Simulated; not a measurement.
Level of theory: DFT, PBE, scalar-relativistic, no spin polarisation; plane waves to 420 eV with PAW datasets, Γ-centred 10×10×10 mesh, 0.05 eV Gaussian smearing; PAW files: the program's generated set soft_2.

A compound XSi2 has these computed properties.

```yaml
Space_group: I4_1/amd (No. 141)
Conventional_cell: a = 4.132 Å, b = 4.132 Å, c = 14.454 Å, α = 90.00°, β = 90.00°, γ = 90.00°
Volume: 20.57 Å³/atom
Band_gap: zero (metallic)
Density_of_states_at_the_Fermi_level: 0.78 states/(eV·atom)
Bader_charges: X 1.53; Si -0.77 e
f_electrons_orthogonalised_atomic_orbitals: X 0.66
Formation_energy_from_the_elements_0_K_uncorrected: -0.61 eV/atom
Bulk_modulus_Birch–Murnaghan: 106 GPa
Pressure_derivative_B0′: 4.4
```

Sites: X on 4a, Si on 8e.

**Question.** Which element is X?
A. Th
B. Ra
C. Pa
D. Ac

**Answer.** A. X is Th, so the compound is ThSi2.

The compound is reported in the structure type of the start.

These numbers lack spin–orbit coupling.

Wall times with 6 atoms in the input, where recorded: PBE fixed-volume relaxation (7 runs), 12 to 26 s each; PBE single point, 47 s. They ran on 4 threads of Arm Neoverse V1. The times give a sense of scale, and aren't a controlled comparison. The hosts were shared, so the times are rough. The program was a development build.
